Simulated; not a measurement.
Method: DFT PBE, scalar-relativistic, plane waves, PAW. Cutoff 420 eV, Γ-centred meshes of about 0.25 Å⁻¹ or finer for metals and 0.3 Å⁻¹ for insulators (2π included), Gaussian smearing. No spin polarisation.

Temperature and zero-point effects are left out.

Two forms of InReSb2Te were relaxed alike.

A.

```cif
data_structure
_symmetry_space_group_name_H-M 'Cm'
_symmetry_Int_Tables_number 8
_cell_length_a 7.7234
_cell_length_b 4.5688
_cell_length_c 7.9916
_cell_angle_alpha 90.000
_cell_angle_beta 90.607
_cell_angle_gamma 90.000
_cell_volume 281.98
loop_
_atom_site_label
_atom_site_type_symbol
_atom_site_symmetry_multiplicity
_atom_site_Wyckoff_symbol
_atom_site_fract_x
_atom_site_fract_y
_atom_site_fract_z
_atom_site_occupancy
In1 In 2 a 0.03453 0.00000 0.02784 1
Re1 Re 2 a 0.36536 0.00000 0.23207 1
Sb1 Sb 2 a 0.37224 0.00000 0.55774 1
Sb2 Sb 2 a 0.70300 0.00000 0.26854 1
Te1 Te 2 a 0.71660 0.00000 0.76450 1
```

B.

```cif
data_structure
_symmetry_space_group_name_H-M 'P3m1'
_symmetry_Int_Tables_number 156
_cell_length_a 3.8484
_cell_length_b 3.8484
_cell_length_c 10.9324
_cell_angle_alpha 90.000
_cell_angle_beta 90.000
_cell_angle_gamma 120.000
_cell_volume 140.22
loop_
_atom_site_label
_atom_site_type_symbol
_atom_site_symmetry_multiplicity
_atom_site_Wyckoff_symbol
_atom_site_fract_x
_atom_site_fract_y
_atom_site_fract_z
_atom_site_occupancy
In1 In 1 a 0.00000 0.00000 0.56521 1
Re1 Re 1 a 0.00000 0.00000 0.16484 1
Sb1 Sb 1 b 0.33333 0.66667 0.31371 1
Sb2 Sb 1 b 0.33333 0.66667 0.02631 1
Te1 Te 1 b 0.33333 0.66667 0.75740 1
```

Question: Which would you expect to be lower, and how large is the difference?

Answer: B is lower, by 119 meV/atom. A has space group Cm (No. 8), 28.2 Å³/atom and no gap on its mesh; B has space group P3m1 (No. 156), 28.0 Å³/atom and no gap. Counting Sb or Te atoms around In and Re (for each partner element, those within 1.25 times its shortest distance or 1.15 times the sum of covalent radii, where it is the nearest in units of that sum or under 1.3; a plus sign parts groups by distance over the sum of covalent radii), A has In 6, Re 4 and B has In 3+3, Re 6. Even the lower one lies +0.28 eV/atom against the reference forms of the elements (uncorrected), so neither is stable at this level. In A, around In lie 3 Re at 3.02–3.10 Å, 1 Te at 3.22 Å, 3 Sb at 3.22–3.25 Å and 2 Te at 3.42 Å; around Re lie 4 Sb at 2.60–2.62 Å and 3 In at 3.02–3.10 Å; around Sb on its first site lie 1 Re at 2.60 Å and 3 Te at 3.07–3.12 Å; around Te lie 3 Sb at 3.07–3.12 Å, 1 In at 3.22 Å and 2 In at 3.42 Å; 1 more site not described. In B, In is surrounded by 3 Te at 3.06 Å and 3 Sb at 3.54 Å; Re is surrounded by 6 Sb at 2.69–2.75 Å; around Sb on its first site lie 3 Re at 2.75 Å and 1 Sb at 3.14 Å; Te is surrounded by 1 Sb at 2.94 Å and 3 In at 3.06 Å; 1 more site not described. Both come from trial cells of a structure search, whose lowest cell (P3m1, 28.1 Å³/atom) lies 74 meV/atom below the lower of the two.

Spin–orbit coupling, which can matter for Re, Sb and Te, is left out. Trial moments fell under 0.15 μB along the way in Cm and P3m1; another start might hold them. Cells relaxed within their symmetry can be saddle points. Some structure types and database cells were kept out of the candidates from the start, so a known form may be missing.

Wall time of the runs with 5 atoms in the input, where recorded: PBE single point (2 runs), 23 to 29 s each; PBE cell relaxation (3 runs), 73 s to 5.5 min each. They ran on one thread of Intel Xeon Platinum 8259CL (Skylake/Cascade Lake). Launch command: `dft run input.yaml --threads 1 --pin off --max-ram 2560MiB --backend cpu --events-out ev --progress --plain --runs-dir out`. Each time covers all that its run computed. The hosts were shared, and the program was a development build.
